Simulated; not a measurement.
Relaxed sheet of MgCl₂ (a trial structure of the 1H type):

```xyz
3
Lattice="3.5157 0.0000 0.0000 -1.7578 3.0447 0.0000 0.0000 0.0000 32.0000" Properties=species:S:1:pos:R:3 pbc="T T F"
Mg    0.0000    0.0000   16.0000
Cl    0.0000    2.0298   17.5400
Cl    0.0000    2.0298   14.4600
```

The calculation used DFT PBE+D3(BJ), scalar-relativistic, plane waves, PAW. Cutoff 420 eV; k points 9×9×1 on the computed 3-atom cell (Γ-centred); Gaussian smearing, width 0.02 eV; no spin polarisation. The sheet is isolated along c (Coulomb cut-off).

Atoms relax at each strain; stress is positive in compression. Unstrained: gap 4.89 eV, thickness 3.080 Å.

Task: How does it respond to biaxial strain of -4, -2, +2, +4, +7 %?

Result:
| strain (%) | ΔE (meV/cell) | σxx (N/m) | σyy (N/m) | gap | thickness (Å) |
| --- | --- | --- | --- | --- | --- |
| -4 | 82.3 | 3.35 | 3.35 | 5.08 eV | 3.121 |
| -2 | 19.7 | 1.53 | 1.53 | 5.00 eV | 3.099 |
| +2 | 17.5 | -1.26 | -1.26 | 4.71 eV | 3.063 |
| +4 | 67.4 | -2.33 | -2.33 | 4.42 eV | 3.050 |
| +7 | 193.7 | -3.58 | -3.58 | 4.01 eV | 3.031 |

An odd mesh misses points on the zone edge, so a gap read on it can be too wide.

Wall-clock times with 3 atoms in the input, where recorded: PBE+D3(BJ) cell relaxation, 19 s; PBE+D3(BJ) relaxation (5 runs), 23 to 42 s each. They ran on one thread (processor not recorded). The times give a sense of scale, and aren't a controlled comparison. The program was a development build.
